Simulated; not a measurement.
Level of theory: DFT PBE, scalar-relativistic, plane waves, PAW. All cells share a 420 eV cutoff and Γ-centred k meshes spaced about 0.3 Å⁻¹ or finer (0.25 for metals, 2π included). No spin polarisation.

These are static total energies at zero pressure.

Compare these two cells of Sc₂NF₃, each relaxed at this level.

1.

```
CELL_PARAMETERS angstrom
3.28815 0.00000 0.00000
0.00000 3.55614 3.47919
0.00000 -3.55614 3.47919
ATOMIC_POSITIONS crystal
Sc 0.50000 0.52726 0.52726
Sc 0.00000 0.97114 0.97114
N 0.00000 0.69595 0.69595
F 0.00000 0.29665 0.29665
F 0.50000 0.19492 0.81408
F 0.50000 0.81408 0.19492
```

2.

```
CELL_PARAMETERS angstrom
5.40540 0.00000 0.00000
0.00000 5.42367 0.00000
-2.68391 0.00000 5.65485
ATOMIC_POSITIONS crystal
Sc 0.07319 0.42946 0.67111
Sc 0.92681 0.92946 0.32889
Sc 0.59700 0.98760 0.67092
Sc 0.40300 0.48760 0.32908
N 0.75529 0.70854 0.51061
N 0.24471 0.20855 0.48939
F 0.92845 0.20881 0.85949
F 0.07155 0.70881 0.14051
F 0.39099 0.45690 0.99967
F 0.60901 0.95690 0.00033
F 0.70776 0.20868 0.41481
F 0.29224 0.70868 0.58519
```

Question: Which form is favoured at zero pressure, and by what margin per atom?

Answer: Cell 2 is lower, by 46 meV/atom. Cell 1 has space group Amm2 (No. 38), 13.6 Å³/atom and a gap of 3.17 eV on its mesh; cell 2 has space group P2_1 (No. 4), 13.8 Å³/atom and a gap of 3.03 eV. Counting F or N atoms around Sc (for each partner element, those within 1.25 times its shortest distance or 1.15 times the sum of covalent radii, where it is the nearest in units of that sum or under 1.3; a plus sign parts groups by distance over the sum of covalent radii; a slash parts the counts of unlike sites), cell 1 has Sc 1+5/2+4 and cell 2 has Sc 6. Both come from trial cells of a structure search.

Kohn–Sham gaps at this level usually fall short of measured ones. With atoms moved at random, cell 1 and cell 2 came back.

Wall times, where recorded: PBE cell relaxation (2 runs, 6 to 12 atoms), 83 s to 1.7 min each on 1 to 4 threads; PBE phonon run, 15 min on 3 threads. They ran on Arm Neoverse V2. Launch command of the longest: `dft run input.yaml --threads 3 --pin off --max-ram 7680MiB --backend cpu --events-out ev --progress --plain --runs-dir out`. Each time covers all that its run computed. The hosts were shared, and the program was a development build.
